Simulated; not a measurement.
**Quadrupolar parameters in LiCdPO₄**

The cell is an entry of the Crystallography Open Database (COD), its atoms then relaxed with PBE in this cell.

Space group Pna2_1 (No. 33); a = 10.7130, b = 4.8010, c = 6.2840 Å.

| site | Wyckoff | site symmetry | x | y | z |
| --- | --- | --- | --- | --- | --- |
| Li | 4a | 1 | 0.9950 | 0.4775 | 0.0132 |
| Cd | 4a | 1 | 0.2168 | 0.0495 | 0.2515 |
| P | 4a | 1 | 0.9139 | 0.8904 | 0.2479 |
| O13 | 4a | 1 | 0.0479 | 0.7650 | 0.2496 |
| O17 | 4a | 1 | 0.9104 | 0.2096 | 0.2433 |
| O21 | 4a | 1 | 0.8466 | 0.7606 | 0.4468 |
| O25 | 4a | 1 | 0.8466 | 0.7530 | 0.0518 |

One atom of each set is listed.

Method: Kohn–Sham DFT, r2SCAN, plane waves and PAW, scalar-relativistic, 500 eV cutoff, Γ-centred 2×4×4 k-points, Fermi–Dirac smearing 0.02 eV.

V_zz is the principal component of the electric field gradient with the largest magnitude, η = (V_xx − V_yy)/V_zz and C_Q = eQV_zz/h. ν_Q = 3|C_Q|/[2I(2I − 1)].

⁷Li: I = 3/2, Q = -40.10 mb; O-17: I = 5/2, Q = -25.58 mb. Nuclear quadrupole moments: year-2017 set (Pyykkö).

```tsv
site	atoms	first shell	C_Q (MHz)	η	ν_Q (MHz)
Li	4	6 O at 2.08–2.48 Å	-0.064	0.77	0.032
O13	4	1 P at 1.56 Å, 2 Li at 2.08–2.11 Å, 1 Cd at 2.27 Å	-5.36	0.40	0.804
O17	4	1 P at 1.53 Å, 1 Li at 2.14 Å, 1 Cd at 2.37 Å; also 1 Li at 2.48 Å	-5.30	0.41	0.795
O21	4	1 P at 1.57 Å, 1 Li at 2.09 Å, 1 Cd at 2.23 Å; also 1 Cd at 2.38 Å	-5.55	0.36	0.833
O25	4	1 P at 1.57 Å, 1 Li at 2.08 Å, 1 Cd at 2.22 Å; also 1 Cd at 2.37 Å	-5.47	0.38	0.821
```

At O13, O17, O21 and O25 V_zz points along its shortest bond, to P (within 5°) in each case.

Cd, P have no stable isotope with a ground-state quadrupole moment in the table, so these sites are left out.

The largest force is 0.6 eV/Å, so the atoms aren't at the calculated equilibrium and relaxing them would move these values. Without spin–orbit coupling (the program notes it for Cd) the gradients can shift by some per cent, and by up to a factor of two, as the program warns. With these PAW files V_zz is typically within 2 to 3 % of all-electron values, but misses above 10 % occur on Li.

The run took 3.9 min of wall time (3.9 min of CPU time) and 1.4 GiB at its peak, on 1 thread of Arm Neoverse V1 (aarch64; 8 cores open to the job, memory cap 3.0 GiB, no GPU), a shared host with a load of 0.8 a core.
